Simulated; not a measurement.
# Thermal properties of CsBr from its phonons

Computed with DFT PBE, scalar-relativistic, plane waves, PAW. Cutoff 420 eV, 6×6×6 k-points (Γ-centred), fixed occupations. No spin polarisation. Phonons by linear response, acoustic sum rule imposed.

Relaxed structure:
Space group Fm-3m (No. 225). a = 7.390 Å, b = 7.390 Å, c = 7.390 Å, α = 90.00°, β = 90.00°, γ = 90.00°
```
atom  site  symmetry       x       y       z
  Cs    4b      m-3m  0.0000  0.0000  0.5000
  Br    4a      m-3m  0.0000  0.0000  0.0000
```

It was reached by relaxing an invented guess, and it needn't be the stable form of this composition. Spin–orbit coupling is left out, which matters for heavy elements. The q mesh is coarse, so values between its points are rough.

Force constants from linear response on a 2×2×2 q mesh, interpolated to a fine mesh.

Phonon density of states, in bins of 2 cm⁻¹:
(bin centre (cm⁻¹), share of modes (%)): (1, 0.0), (3, 0.0), (5, 0.0), (7, 0.0), (9, 0.1), (11, 0.1), (13, 0.2), (15, 0.3), (17, 0.4), (19, 0.5), (21, 0.7), (23, 0.9), (25, 1.3), (27, 2.4), (29, 2.7), (31, 3.0), (33, 3.2), (35, 3.6), (37, 4.4), (39, 4.2), (41, 6.1), (43, 1.2), (45, 1.1), (47, 1.9), (49, 2.2), (51, 3.3), (53, 3.2), (55, 2.5), (57, 2.9), (59, 5.9), (61, 5.0), (63, 5.4), (65, 8.4), (67, 6.8), (69, 4.5), (71, 1.8), (73, 1.4), (75, 1.3), (77, 1.3), (79, 1.1), (81, 0.9), (83, 0.8), (85, 0.7), (87, 0.6), (89, 0.5), (91, 0.5), (93, 0.4), (95, 0.3), (97, 0.2), (99, 0.1)

(1) Give the zero-point energy per atom.

(2) How large are the vibrational entropy and heat capacity at 300 K?

(3) Tabulate them against temperature.

Answers

(1) 9.9 meV.

(2) S = 7.29 k_B and C_V = 2.98 k_B per atom, 99 % of the Dulong–Petit value.

(3)
```csv
T (K),F_vib (meV/atom),S (k_B/atom),C_V (k_B/atom)
100,-7.8,4.06,2.85
200,-52.4,6.08,2.96
300,-110.4,7.29,2.98
400,-177.1,8.15,2.99
500,-250.3,8.81,2.99
600,-328.7,9.36,3.00
700,-411.4,9.82,3.00
800,-497.8,10.22,3.00
900,-587.4,10.58,3.00
1000,-679.9,10.89,3.00
```

The PBE phonon run behind this took 2.8 min of wall time on one thread of Arm Neoverse V1, with a peak memory of 0.68 GiB. Launch command: `dft run input.yaml --threads 1 --pin off --max-ram 2048MiB --backend cpu --events-out ev --progress --plain --runs-dir out`. The host was shared, so the time is rough. The program was a development build.
